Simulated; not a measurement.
## Trial structures of Ga3W: starts and ends

The calculation used DFT PBE, scalar-relativistic, plane waves, PAW. Settings: cutoff 420 eV, Γ-centred meshes spaced at most about 0.3 Å⁻¹, and about 0.25 Å⁻¹ or finer for metals (2π included), Gaussian smearing. No spin polarisation in the final relaxations.

Each guess was relaxed in cell and atoms at zero pressure, within the symmetry of its start. Temperature and zero-point effects are left out. Coordination counts all near atoms (those within 1.25 times the shortest distance at each site; a plus sign parts nearer from farther groups).

```tsv
guess	made from	start group	V start (Å³/atom)	end group	V end (Å³/atom)	coordination at the end	gap on mesh (eV)	E over the lowest end (meV/atom)
1	Sb3Au type	P4/mmm	18.3	P4/mmm	19.0	Ga 6, W 6	0	226
2	V3Mo type	Fm-3m	16.9	?	?	?	?	?
3	Sb3Au type	Im-3m	18.6	Im-3m	19.2	Ga 6, W 6	0	524
4	Tb3Y type	Pm-3m	23.1	Pm-3m (Cu3Au (L1_2))	15.8	Ga 12, W 12	0	89
5	Pr3Ho type	P6_3/mmc	22.8	P6_3/mmc (Ni3Sn (D0_19))	15.8	Ga 12, W 12	0	0
```

Guess 2 as it starts:

```
CELL_PARAMETERS angstrom
0.00000 3.23541 3.23541
3.23541 0.00000 3.23541
3.23541 3.23541 0.00000
ATOMIC_POSITIONS crystal
Ga 0.25000 0.25000 0.25000
Ga 0.75000 0.75000 0.75000
Ga 0.50000 0.50000 0.50000
W 0.00000 0.00000 0.00000
```

Problem. Fill in the missing row: what does this guess relax into, and where does it rank?

Solution. It ends in the BiF3 (D0_3) type, space group Fm-3m (No. 225), with a = 6.408 Å, 16.4 Å³/atom and no gap. It lies 0.31 eV/atom over the lowest end, above guess 1 and below guess 3. Counting all near atoms, this end has Ga 8+6, W 8+6 and the lowest (guess 5) has Ga 12, W 12.

```xyz
4
Lattice="0.0000 3.2042 3.2042 3.2042 0.0000 3.2042 3.2042 3.2042 0.0000" Properties=species:S:1:pos:R:3 pbc="T T T"
Ga    1.6021    1.6021    1.6021
Ga    4.8063    4.8063    4.8063
Ga    3.2042    3.2042    3.2042
W     0.0000    0.0000    0.0000
```

The zero of energy is the elements' standard structures at the same level; no fitted shifts are applied.

Problem. Is the lowest end bound against the elements?

Solution. No: its formation energy is +0.29 eV/atom. The separate elements lie lower, so it is unstable against them.

These runs have no spin–orbit coupling, which can matter for W. A magnetic state wasn't ruled out in cells without spin, among them Im-3m. Cells relaxed within their symmetry can be saddle points. A lower structure may well exist outside this small set. Some structure types and database cells were kept out of the candidates from the start, so a known form may be missing.

Cost: 5 of the runs behind this (PBE cell relaxation; inputs of 4 to 8 atoms) took 20 to 98 s of wall time each (median 24 s), on one thread of Intel Xeon 6975P-C (Granite Rapids). Launch command: `dft run input.yaml --threads 1 --pin off --max-ram 2560MiB --backend cpu --events-out ev --progress --plain --runs-dir out`. The hosts were shared with other jobs. The program was a development build.
